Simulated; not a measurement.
Level of theory: DFT PBE, scalar-relativistic, plane waves, PAW. The final run on the 8-atom cell used 420 eV, a Γ-centred 4×6×4 mesh, 0.02 eV smearing and no spin polarisation.

Formation energies are uncorrected and count from the elements' standard states at the same level.

Question: Find a candidate orthorhombic semiconductor that holds Se and 1 more element, with a gap near 0.7 eV, a formation energy near −0.56 eV/atom and about 34 Å³ per atom, in a cell of 8 atoms. Its symmetry should be Pnma (No. 62).

Answer: CdSe, space group Pnma (No. 62). Cd is surrounded by 4 Se at 2.63–2.75 Å; Se is surrounded by 4 Cd at 2.63–2.75 Å.

```
CELL_PARAMETERS angstrom
8.16988 0.00000 0.00000
0.00000 4.50612 0.00000
0.00000 0.00000 7.47768
ATOMIC_POSITIONS crystal
Cd 0.15919 0.25000 0.60102
Cd 0.34081 0.75000 0.10102
Cd 0.65919 0.25000 0.89898
Cd 0.84081 0.75000 0.39898
Se 0.82247 0.25000 0.59608
Se 0.67753 0.75000 0.09608
Se 0.32247 0.25000 0.90392
Se 0.17753 0.75000 0.40392
```

The volume per atom is 34.41 Å³ and the density is 4.62 g/cm³. The formation energy is −0.557 eV/atom and the gap on the 4×6×4 mesh of the 8-atom cell is 0.75 eV.

It was reached by relaxing an invented guess, and it needn't be the stable form of this composition. The answer needn't be unique; the calculation gave this one.

Kohn–Sham gaps at this level usually fall short of measured ones. The reference form of Se is held partly by dispersion forces, which this level lacks. A later test with randomly moved atoms came back to the same energy, though modes that don't fit the test's cell weren't probed.

Wall times with 8 atoms in the input, where recorded: PBE single point, 11 s; PBE cell relaxation (3 runs), 51 s to 6.8 min each. They ran on one thread of AMD EPYC 9R14 (Zen 4). Launch command: `dft run input.yaml --threads 1 --pin off --max-ram 2560MiB --backend cpu --events-out ev --progress --plain --runs-dir out`. The times give a sense of scale, and aren't a controlled comparison. The hosts were shared, so the times are rough. The program was a development build.
